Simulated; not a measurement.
# λ, α²F and ρ(T) of Pd-Re-Pd stack of (100) layers

How good a conductor is Pd-Re-Pd stack of (100) layers when only phonons scatter, and how much computing does the answer need?

Calculated with an electronic-structure code; DFT PBE, scalar-relativistic, plane waves, PAW; PAW set soft_1.

## (1) Set-up

The cell holds 3 atoms: 2 Pd and 1 Re. Its edges and angles: a = 2.750 Å, b = 2.750 Å, c = 14.889 Å, α = 90.0°, β = 90.0°, γ = 90.0°. Vacuum lies along c.

## (2) Rough relaxation

The start is far from rest, so a relaxation with loose thresholds does the first part.

The input, input.yaml:

```yaml
crystal:
  lattice:
    - [2.74983, 0.0, 0.0]
    - [0.0, 2.74983, 0.0]
    - [0.0, 0.0, 14.88884]
  atoms:
    - { symbol: Pd, position: [0.0, 0.0, 0.36940419] }
    - { symbol: Re, position: [0.5, 0.5, 0.5] }
    - { symbol: Pd, position: [0.0, 0.0, 0.63059581] }
  periodic: [true, true, false]
kpoints:
  mp_grid: { grid: [8, 8, 1] }
hamiltonian:
  xc: pbe
  pseudopotentials: { kind: paw, paw: { folder: soft_1 } }
scf:
  occupations: { method: gaussian, width: 0.1 }
output:
  forces: true
  stress: true
  eigenvalues: true
relax:
  adjacent_minimum: "off"
  f_tol: 0.05
  max_steps: 80
  cell: { stress_2d_tol: 0.02 }
```

Launch:

```console
$ dft run input.yaml --threads 8 --pin off --max-ram 20480MiB --backend cpu --events-out ev --progress --plain --runs-dir out
```

Numbers of over 12 decimals in the logs are rounded to 6 here.

What it wrote:

```text
Warning: crystal.periodic: the lattice vector that does not repeat stood 0.000° off the slab's normal, 14.889 Å along it as the deck builds it. The run solves the slab on a vector along the normal, 31.578 Å long, with every atom where it was (on the deck's vector they left 11.00 Å outside them, and the widest stretch free of ions among them is 1.94 Å). A fractional position that the run reports is one of the run's ce [...]
The last accepted step is kept in <dir> (removed where the run ends without a failure and the disk answers)
crystal.periodic: the lattice vector that does not repeat stood 0.000° off the slab's normal, 14.889 Å along it as the deck builds it. The run solves the slab on a vector along the normal, 31.578 Å long, with every atom where it was (on the deck's vector they left 11.00 Å outside them, and the widest stretch free of ions among them is 1.94 Å). A fractional position that the run reports is one of the run's cell, which [...]
Engine: dft, aarch64-unknown-linux-gnu
Pseudopotentials: kind: paw
Pseudopotential: Pd, paw, valence charge 18, recommended cutoff 420 eV (normal), soft_1/Pd.paw
Pseudopotential: Re, paw, valence charge 15, recommended cutoff 420 eV (normal), soft_1/Re.paw
Functional definition: PBE
  parameter kappa = 0.804
  parameter beta = 0.066725
  exchange = pbe_x(kappa = kappa, mu = beta*pi^2/3)
  correlation = pbe_c(beta = beta)
Crystal: 3 atoms, lattice volume = 238.777 Å³
Basis set: ecut = 420 eV, 4773 PW (Γ), exchange–correlation on 40×40×432 points (8 copies of the dense FFT grid, shifted against one another)
Bands: 31, of which v1, the nominal top of the filled ones, is band 26 counted from 1 (25 counted from 0)
Symmetry: 16 space group operations
Space group: P4/mmm (ITA 123), of the structure as read, at distance tolerance 6.2e-5 Å
k-points: 15 of 64
Non-local potential: Pd, projectors of the file, l = 0: 2, l = 1: 2, l = 2: 2, l = 3: 1
Non-local potential: Re, projectors of the file, l = 0: 3, l = 1: 2, l = 2: 2, l = 3: 1
PAW form: soft (Blöchl's): semilocal exchange-correlation on the pseudo side does not see the compensation charge
PAW one-centre angular grid: Pd, 590 points (default); XC on 64 Gauss nodes
PAW one-centre angular grid: Re, 590 points (default); XC on 64 Gauss nodes
Initial density: superposition of atomic densities (neutral atoms: chi_scale 0, normalization atom)
Initial wavefunctions: pseudopotential atomic-orbital guess
Functional: x = pbe(κ = 0.804, μ = 0.219515), c = pbe(β = 0.066725)
SCF iter   1: F=—  HF=-24820.917971 eV  |F-HF|=—  |Δ(HF+E_count)|=         —  Δρ=1.22e-1  dr2=8.97e1  ethr=3.10e-3  ⟨swp⟩=15.8  Hψ=3622  notcnv=0
preconditioner: auto → LDOS  [metal: Δε(μ)=0.041 eV  Ē_g=5.418 eV  σ=0.100 eV  W_gap=0.22  n_scr=20 (ndim 8)  ℏωp=12.5 eV  f_vac=0.762  D(μ)=5.04/eV (n_scr^D=18)  β→1.0]
SCF iter   2: F=—  HF=-24818.769805 eV  |F-HF|=—  |Δ(HF+E_count)|=    2.15e0  Δρ=9.76e-2  dr2=2.97e1  ethr=3.10e-3  ⟨swp⟩=5.3  Hψ=1571  notcnv=0  defer=9
SCF iter   3: F=—  HF=-24814.613227 eV  |F-HF|=—  |Δ(HF+E_count)|=    4.16e0  Δρ=4.40e-2  dr2=9.53e0  ethr=3.10e-3  ⟨swp⟩=3.8  Hψ=1321  notcnv=0  defer=16
SCF iter   4: F=—  HF=-24813.667225 eV  |F-HF|=—  |Δ(HF+E_count)|=   9.46e-1  Δρ=7.78e-3  dr2=3.42e-1  ethr=3.10e-3  ⟨swp⟩=3.2  Hψ=1015  notcnv=0  defer=13
SCF iter   5: F=—  HF=-24813.649015 eV  |F-HF|=—  |Δ(HF+E_count)|=   1.82e-2  Δρ=1.47e-3  dr2=1.47e-2  ethr=6.71e-4  ⟨swp⟩=3.4  Hψ=965  notcnv=0  defer=11
SCF iter   6: F=—  HF=-24813.651694 eV  |F-HF|=—  |Δ(HF+E_count)|=   2.68e-3  Δρ=1.25e-3  dr2=7.55e-3  ethr=2.88e-5  ⟨swp⟩=3.1  Hψ=1021  notcnv=0  defer=11
SCF iter   7: F=—  HF=-24813.651063 eV  |F-HF|=—  |Δ(HF+E_count)|=   6.31e-4  Δρ=3.06e-4  dr2=4.48e-4  ethr=1.48e-5  ⟨swp⟩=3.0  Hψ=741  notcnv=0  defer=11
SCF iter   8: F=—  HF=-24813.651083 eV  |F-HF|=—  |Δ(HF+E_count)|=   1.97e-5  Δρ=6.29e-5  dr2=2.02e-5  ethr=8.79e-7  ⟨swp⟩=3.5  Hψ=942  notcnv=0  defer=11
SCF iter   9: F=—  HF=-24813.651111 eV  |F-HF|=—  |Δ(HF+E_count)|=   2.76e-5  Δρ=1.97e-5  dr2=1.19e-6  ethr=3.96e-8  ⟨swp⟩=3.3  Hψ=972  notcnv=0  defer=11
SCF iter  10: F=—  HF=-24813.651111 eV  |F-HF|=—  |Δ(HF+E_count)|=   4.70e-7  Δρ=9.30e-6  dr2=3.00e-7  ethr=2.33e-9  ⟨swp⟩=3.8  Hψ=1114  notcnv=0  defer=11
SCF iter  11: F=-24813.651111 eV  HF=-24813.651111 eV  |F-HF|=1.68e-8  |Δ(HF+E_count)|=   2.11e-8  Δρ=2.33e-6  dr2=1.99e-8  ethr=1.96e-10  ⟨swp⟩=17.5  Hψ=2942  notcnv=0
SCF 1 converged in 11 iterations: F = -24813.651111 eV  dr2 = 1.99e-8
  greatest PAW one-centre occupation: 1.000 electrons in one spin orbital (limit 2), on the Re atom at site 1 (counted from 0), in its partial waves of l = 0
relax step   1: F+E_penalty+E_count = -24813.65111114 eV  Δ(F+E_penalty+E_count) = +0.000e0 eV  max|allowed force component| = 5.962e-1 eV/Å  Δτ_max = 0.0000 Å  P = -3.748 N/m  Ω = 238.777 Å³  fix = [c, alpha, beta]  reactions: c -0.000 N/m  (11 SCF iters, dr2 threshold 1.00e-7 eV, accepted)
Crystal: 3 atoms, lattice volume = 233.847 Å³
Basis set: ecut = 420 eV, 4661 PW (Γ), exchange–correlation on 40×40×432 points (8 copies of the dense FFT grid, shifted against one another)
Initial density: handed on by an earlier stage of this run
Initial wavefunctions: those handed on with the density
iter 1 solved again at ethr=1.60e-3 eV; its pass at ethr=3.10e-3 eV (dr2=8.17e-1 eV) is discarded
SCF iter   1: F=—  HF=-24813.713336 eV  |F-HF|=—  |Δ(HF+E_count)|=         —  Δρ=1.52e-2  dr2=8.07e-1  ethr=1.60e-3  ⟨swp⟩=1.7  Hψ=3211  notcnv=0
preconditioner: auto → LDOS  [metal: Δε(μ)=0.053 eV  Ē_g=6.095 eV  σ=0.100 eV  W_gap=0.29  n_scr=20 (ndim 8)  ℏωp=12.6 eV  f_vac=0.763  D(μ)=3.38/eV (n_scr^D=16)  β→1.0]
SCF iter   2: F=—  HF=-24813.670309 eV  |F-HF|=—  |Δ(HF+E_count)|=   4.30e-2  Δρ=1.07e-2  dr2=4.41e-1  ethr=1.58e-3  ⟨swp⟩=3.3  Hψ=939  notcnv=0
SCF iter   3: F=—  HF=-24813.595853 eV  |F-HF|=—  |Δ(HF+E_count)|=   7.45e-2  Δρ=3.56e-3  dr2=5.53e-2  ethr=8.64e-4  ⟨swp⟩=2.9  Hψ=1021  notcnv=0  defer=14
SCF iter   4: F=—  HF=-24813.590949 eV  |F-HF|=—  |Δ(HF+E_count)|=   4.90e-3  Δρ=1.01e-3  dr2=7.02e-3  ethr=1.08e-4  ⟨swp⟩=2.7  Hψ=783  notcnv=0  defer=14
SCF iter   5: F=—  HF=-24813.590546 eV  |F-HF|=—  |Δ(HF+E_count)|=   4.03e-4  Δρ=2.92e-4  dr2=4.27e-4  ethr=1.38e-5  ⟨swp⟩=3.3  Hψ=896  notcnv=0  defer=14
SCF iter   6: F=—  HF=-24813.590568 eV  |F-HF|=—  |Δ(HF+E_count)|=   2.24e-5  Δρ=9.60e-5  dr2=2.31e-5  ethr=8.38e-7  ⟨swp⟩=3.8  Hψ=1027  notcnv=0  defer=14
SCF iter   7: F=—  HF=-24813.590585 eV  |F-HF|=—  |Δ(HF+E_count)|=   1.67e-5  Δρ=2.76e-5  dr2=7.21e-6  ethr=4.53e-8  ⟨swp⟩=3.6  Hψ=988  notcnv=0  defer=14
[...]
SCF iter   6: F=—  HF=-24813.694128 eV  |F-HF|=—  |Δ(HF+E_count)|=   3.13e-5  Δρ=7.57e-5  dr2=1.49e-5  ethr=3.30e-7  ⟨swp⟩=3.7  Hψ=995  notcnv=0  defer=7
SCF iter   7: F=—  HF=-24813.694174 eV  |F-HF|=—  |Δ(HF+E_count)|=   4.57e-5  Δρ=1.97e-5  dr2=1.67e-6  ethr=2.93e-8  ⟨swp⟩=3.4  Hψ=968  notcnv=0  defer=7
SCF iter   8: F=—  HF=-24813.694165 eV  |F-HF|=—  |Δ(HF+E_count)|=   8.70e-6  Δρ=1.60e-5  dr2=8.80e-7  ethr=3.28e-9  ⟨swp⟩=3.9  Hψ=1107  notcnv=0  defer=7
SCF iter   9: F=—  HF=-24813.694165 eV  |F-HF|=—  |Δ(HF+E_count)|=   2.97e-8  Δρ=2.61e-6  dr2=3.37e-8  ethr=1.73e-9  ⟨swp⟩=2.9  Hψ=819  notcnv=0  defer=7
SCF iter  10: F=—  HF=-24813.694165 eV  |F-HF|=—  |Δ(HF+E_count)|=   4.03e-8  Δρ=8.22e-7  dr2=1.33e-9  ethr=6.61e-11  ⟨swp⟩=3.7  Hψ=1011  notcnv=0  defer=7
SCF iter  11: F=—  HF=-24813.694165 eV  |F-HF|=—  |Δ(HF+E_count)|=   2.41e-9  Δρ=1.89e-7  dr2=7.25e-11  ethr=2.61e-12  ⟨swp⟩=3.8  Hψ=1083  notcnv=0  defer=7
SCF iter  12: F=—  HF=-24813.694165 eV  |F-HF|=—  |Δ(HF+E_count)|=   2.14e-9  Δρ=5.80e-8  dr2=6.44e-12  ethr=1.00e-12  ⟨swp⟩=1.9  Hψ=596  notcnv=0  defer=7
iter 13 did not close the SCF: its close was put off until two iterations running show no level that it waits for move by more than its bar (scf_convergence_deferred on its scf_iter line)
SCF iter  13: F=-24813.694165 eV  HF=-24813.694165 eV  |F-HF|=1.82e-11  |Δ(HF+E_count)|=  6.62e-10  Δρ=2.56e-8  dr2=1.02e-12  ethr=1.00e-12  ⟨swp⟩=16.5  Hψ=3592  notcnv=0
iter 14 did not close the SCF: its close was put off until two iterations running show no level that it waits for move by more than its bar (scf_convergence_deferred on its scf_iter line)
SCF iter  14: F=-24813.694165 eV  HF=-24813.694165 eV  |F-HF|=3.64e-11  |Δ(HF+E_count)|=  1.38e-10  Δρ=1.04e-8  dr2=3.82e-13  ethr=1.00e-12  ⟨swp⟩=7.5  Hψ=2579  notcnv=0
SCF iter  15: F=-24813.694165 eV  HF=-24813.694165 eV  |F-HF|=1.89e-10  |Δ(HF+E_count)|=  1.82e-11  Δρ=3.73e-9  dr2=3.54e-14  ethr=1.00e-12  ⟨swp⟩=6.3  Hψ=2214  notcnv=0
SCF 3 converged in 15 iterations: F = -24813.694165 eV  dr2 = 3.54e-14
relax step   3: F+E_penalty+E_count = -24813.69416486 eV  Δ(F+E_penalty+E_count) = -4.305e-2 eV  max|allowed force component| = 9.144e-2 eV/Å  Δτ_max = 0.0496 Å  P = -0.424 N/m  Ω = 236.875 Å³  energy of the carried Pulay correction = +1.554e-4 eV  fix = [c, alpha, beta]  reactions: c -0.000 N/m  (15 SCF iters, accepted)
[...]
relax step   4: F+E_penalty+E_count = -24813.69503290 eV  Δ(F+E_penalty+E_count) = -8.680e-4 eV  max|allowed force component| = 4.819e-3 eV/Å  Δτ_max = 0.0082 Å  P = +0.069 N/m  Ω = 236.708 Å³  energy of the carried Pulay correction = +1.692e-4 eV  fix = [c, alpha, beta]  reactions: c +0.000 N/m  (6 SCF iters, dr2 threshold 3.00e-7 eV, accepted)
[...]
relax step   5: F+E_penalty+E_count = -24813.69503937 eV  Δ(F+E_penalty+E_count) = -6.473e-6 eV  max|allowed force component| = 3.278e-4 eV/Å  Δτ_max = 0.0013 Å  P = +0.010 N/m  Ω = 236.883 Å³  energy of the carried Pulay correction = +1.547e-4 eV  fix = [c, alpha, beta]  reactions: c +0.000 N/m  (6 SCF iters, dr2 threshold 6.19e-9 eV, accepted)
Initial wavefunctions: pseudopotential atomic-orbital guess (no wavefunctions were taken with the density)
iter 1 solved again at ethr=9.02e-8 eV; its pass at ethr=3.10e-3 eV (dr2=4.60e-5 eV) is discarded
SCF iter   1: F=—  HF=-24813.694821 eV  |F-HF|=—  |Δ(HF+E_count)|=         —  Δρ=1.10e-5  dr2=5.73e-8  ethr=9.02e-8  ⟨swp⟩=7.1  Hψ=6003  notcnv=0
preconditioner: auto → LDOS  [metal: Δε(μ)=0.087 eV  Ē_g=5.952 eV  σ=0.100 eV  W_gap=0.40  n_scr=20 (ndim 8)  ℏωp=12.5 eV  f_vac=0.760  D(μ)=3.02/eV (n_scr^D=14)  β→1.0]
SCF iter   2: F=—  HF=-24813.694855 eV  |F-HF|=—  |Δ(HF+E_count)|=   3.44e-5  Δρ=4.87e-6  dr2=4.29e-8  ethr=1.12e-10  ⟨swp⟩=5.1  Hψ=1545  notcnv=0
SCF iter   3: F=—  HF=-24813.694855 eV  |F-HF|=—  |Δ(HF+E_count)|=   6.46e-9  Δρ=1.62e-6  dr2=5.50e-9  ethr=8.40e-11  ⟨swp⟩=2.9  Hψ=976  notcnv=0
SCF iter   4: F=—  HF=-24813.694855 eV  |F-HF|=—  |Δ(HF+E_count)|=   5.62e-9  Δρ=3.51e-7  dr2=2.11e-10  ethr=1.08e-11  ⟨swp⟩=3.3  Hψ=970  notcnv=0
SCF iter   5: F=—  HF=-24813.694855 eV  |F-HF|=—  |Δ(HF+E_count)|=   1.24e-9  Δρ=8.67e-8  dr2=2.14e-11  ethr=1.00e-12  ⟨swp⟩=3.3  Hψ=903  notcnv=0
SCF iter   6: F=—  HF=-24813.694855 eV  |F-HF|=—  |Δ(HF+E_count)|=  6.18e-11  Δρ=3.76e-8  dr2=6.87e-12  ethr=1.00e-12  ⟨swp⟩=1.5  Hψ=552  notcnv=0
SCF iter   7: F=-24813.694855 eV  HF=-24813.694855 eV  |F-HF|=4.00e-11  |Δ(HF+E_count)|=  2.55e-11  Δρ=1.24e-8  dr2=1.13e-12  ethr=1.00e-12  ⟨swp⟩=14.7  Hψ=3283  notcnv=0
SCF 6 converged in 7 iterations: F = -24813.694855 eV  dr2 = 1.13e-12
relax step   6: F+E_penalty+E_count = -24813.69485514 eV  Δ(F+E_penalty+E_count) = +1.842e-4 eV  max|allowed force component| = 2.506e-4 eV/Å  Δτ_max = 0.0000 Å  P = +0.017 N/m  Ω = 236.883 Å³  fix = [c, alpha, beta]  reactions: c +0.000 N/m  stress off target by 1.68e-2 N/m on what of the cell is left free  SCF on the basis re-selected at this cell (its energy is not comparable with the rows above)  (7 SCF iters)
basis re-selected at this cell: Δ(F+E_penalty+E_count) = +1.842e-4 eV, ΔP = +0.006 N/m vs the last step (what re-selecting the basis moved, of the pressure what is left beyond the Pulay correction that the steps carried, after the strain that the cell walked since its last selection, with what the two solves' SCF thresholds leave and, on support functions, any second-order correction that the steps lacked; it is no m [...]
SCF converged after 7 iterations
Free energy (F): -24813.694855 eV
Harris-Foulkes:  -24813.694855 eV  (|F-HF|=4.00e-11)
Internal energy: -24813.679736 eV  (E = F + TS)
E sigma→0 (E₀):  -24813.687296 eV
Entropy (-TS):   -0.015119 eV (-5.040 meV/atom)
Fermi energy:    -4.375847 eV
--- Per-component energies (eV) ---
  E_band       = -1667.665001
  E_kinetic    = 1419.224944
  E_local      = -193387.453708  (includes V_loc(G=0)·N_el)
  E_nonlocal   = 821.859708
  E_hartree    = 95561.340828
  E_xc         = -631.760468
  E_vxc        = -637.905118  (∫ρ·V_xc dr)
  E_paw        = -16326.929375  (= ΣΔE_a)
  E_vpaw       = -1006.073165  (= ΣTr[D̂ρ^β])
  E_aug_tail   = 0.000507  (compensation charges beyond the density's cutoff)
  E_ewald      = 87730.037829
  E_smearing   = -0.015119  (= −TS)
  E_closure    = -0.000000  (closes the sum)
  Σ components = -24813.694855   (vs F -24813.694855, Δ=0.00e0)
--- Forces (eV/Å), atoms counted from 1 ---
  atom   1  Pd     0.00000000     0.00000000     0.00025064
  atom   2  Re    -0.00000000     0.00000000     0.00000000
  atom   3  Pd    -0.00000000    -0.00000000    -0.00025064
  max |Σ_I F_I| component: 1.40e-27 eV/Å
--- 2D stress c σ (N/m, compression-positive) ---
        0.016806       0.000000      -0.000000
        0.000000       0.016806      -0.000000
       -0.000000      -0.000000       0.000000
  P = ½ c Tr σ = 0.0168 N/m
--- Band table (eV; the first three rows and the last of 15) ---
  k-point 0: bands = [... 22 lower, -6.4274, -5.7756, -5.6975, -5.5839, -4.0094, -2.9078, -2.9078, -2.6031, ... 1 higher]
  k-point 1: bands = [... 22 lower, -6.5081, -5.8702, -5.8305, -5.6502, -4.1398, -3.4578, -2.8097, -2.3616, ... 1 higher]
  k-point 2: bands = [... 22 lower, -6.6606, -6.2631, -6.2262, -5.1129, -4.5223, -3.0523, -2.6820, -2.2653, ... 1 higher]
  k-point 14: bands = [... 22 lower, -4.6657, -4.5749, -4.5727, -2.8546, -0.2939, -0.2939, -0.0241, 4.1321, ... 1 higher]
--- Relaxed structure (5 steps of the walk, 4 accepted, 1 SCFs on fresh bases) ---
  F+E_penalty+E_count = -24813.69485514 eV   max|allowed force component| = 2.506e-4 eV/Å   (the final SCF, on the basis selected at the relaxed cell)
  cell:  # Å, volume = 236.8834 Å³
    - [2.738906, 0, 0]
    - [0, 2.738906, 0]
    - [0, 0, 31.577680]
  atoms:
    - { symbol: Pd, position: [0, 0, 0.176046] }
    - { symbol: Re, position: [0.5, 0.5, 0.235749] }
    - { symbol: Pd, position: [0, 0, 0.295453] }
```

Elapsed: 6.7 s, on 8 threads of Arm Neoverse V2, shared host; peak memory 0.73 GiB.

Step by step:

```csv
step,energy less that of the first step (eV),largest force component (eV/Å),volume (Å³)
1,0.0000,0.5962,238.78
2,0.0605,1.0836,233.85
3,-0.0431,0.0914,236.88
4,-0.0439,0.0048,236.71
5,-0.0439,0.0003,236.88
6*,-0.0437,0.0003,236.88
```

Relaxation steps marked * repeat the geometry before them on a plane-wave basis chosen anew for their cell, so energy and pressure can jump there. Relaxation step 2 was tried and not accepted.

Forces are held to the 16 operations that the run works with; a distortion that breaks them can't arise in this run.

| cell as run | before | after | change |
| --- | --- | --- | --- |
| a (Å) | 2.750 | 2.739 | -0.4 % |
| b (Å) | 2.750 | 2.739 | -0.4 % |

The atoms that moved most (Å, along periodic axes as changes of fractional coordinates times the final cell, across vacuum about the mean position):

| atom | dx | dy | dz | length |
| --- | --- | --- | --- | --- |
| Pd1 | 0.000 | 0.000 | 0.059 | 0.059 |
| Pd3 | 0.000 | 0.000 | -0.059 | 0.059 |

The relaxed structure:

```xyz
3
Lattice="2.7389 0.0000 0.0000 0.0000 2.7389 0.0000 0.0000 0.0000 31.5777" Properties=species:S:1:pos:R:3
Pd    0.0000    0.0000    5.5591
Re    1.3695    1.3695    7.4444
Pd    0.0000    0.0000    9.3297
```

Numbers from this step:

- metallic on mesh: yes
- gap on the k-mesh: 0 eV

The relaxation ends with a largest force component of 2.5e-4 eV/Å.

[end of part 1 of 5]

[Logs are printed without paths, hosts, clocks, repeated set-up lines and the standing remarks that a program may print on its own settings, such as how far it seeks lower states.]

[Hosts, paths, dates, database ids (printed as entryN), source tags and the programs' standing remarks are cut or masked in the printed files.]
